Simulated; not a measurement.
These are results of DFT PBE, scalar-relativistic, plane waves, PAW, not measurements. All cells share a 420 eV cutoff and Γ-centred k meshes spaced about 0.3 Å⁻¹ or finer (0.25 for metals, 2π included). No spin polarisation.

Temperature and zero-point effects are left out.

Two forms of Zr2GeCl4 were relaxed alike.

A.

```
Zr Ge Cl
1.0
     7.84989    0.00000    0.00000
     0.00000    3.32991    0.00000
    -3.74742    0.00000    7.47879
Zr Ge Cl
2 1 4
Cartesian
  4.4892 1.6650 0.6170
  3.2120 0.0000 3.5048
  2.0013 0.0000 6.2143
  1.2597 1.6650 3.3995
  4.5878 1.6650 4.8923
  2.5594 0.0000 0.8203
  5.5869 0.0000 2.2447
```

B.

```
Zr Ge Cl
1.0
     3.34694    0.00000    0.00000
    -1.67347    2.89854    0.00000
     0.00000    0.00000   17.35336
Zr Ge Cl
2 1 4
Direct
  0.66667 0.33333 0.72106
  0.33333 0.66667 0.27894
  0.00000 0.00000 0.00000
  0.66667 0.33333 0.85901
  0.33333 0.66667 0.14098
  0.66667 0.33333 0.38273
  0.33333 0.66667 0.61727
```

Question: Which would you expect to be lower, and how large is the difference?

Answer: A is lower, by 276 meV/atom. A has space group Pm (No. 6), 27.9 Å³/atom and no gap on its mesh; B has space group P-3m1 (No. 164), 24.0 Å³/atom and no gap. The shortest distance is 2.56 Å (Zr–Cl) in A and 2.39 Å (Zr–Cl) in B. In A, Zr on its first site has 4 Cl at 2.56–2.57 Å and 2 Ge at 2.81 Å; Ge is surrounded by 3 Zr at 2.81–2.97 Å; Cl on its first site has 2 Zr at 2.57 Å; 4 more sites not described. In B, around Zr lie 1 Cl at 2.39 Å and 3 Cl at 2.64 Å; around Ge lie 6 Cl at 3.12 Å and 6 Ge at 3.35 Å; around Cl on its first site lie 1 Zr at 2.39 Å and 3 Ge at 3.12 Å; 1 more site not described. Both come from trial cells of a structure search, whose lowest cell (P3m1, 27.0 Å³/atom) lies 31 meV/atom below the lower of the two.

Weakly bound directions are ill-defined at this level, which has no dispersion term (Pm, P-3m1), and this can change margins and order among such cells. Trial moments fell under 0.15 μB along the way in Pm and P-3m1; another start might hold them. Cells relaxed within their symmetry can be saddle points. Some structure types and database cells were kept out of the candidates from the start, so a known form may be missing.

Wall-clock times with 7 atoms in the input, where recorded: PBE single point (2 runs), 12 to 79 s each; PBE cell relaxation (3 runs), 2.8 to 18 min each. They ran on one thread of Arm Neoverse V1. Launch command: `dft run input.yaml --threads 1 --pin off --max-ram 2560MiB --backend cpu --events-out ev --progress --plain --runs-dir out`. This isn't a like-for-like benchmark. The hosts were shared, so the times are rough. The program was a development build.
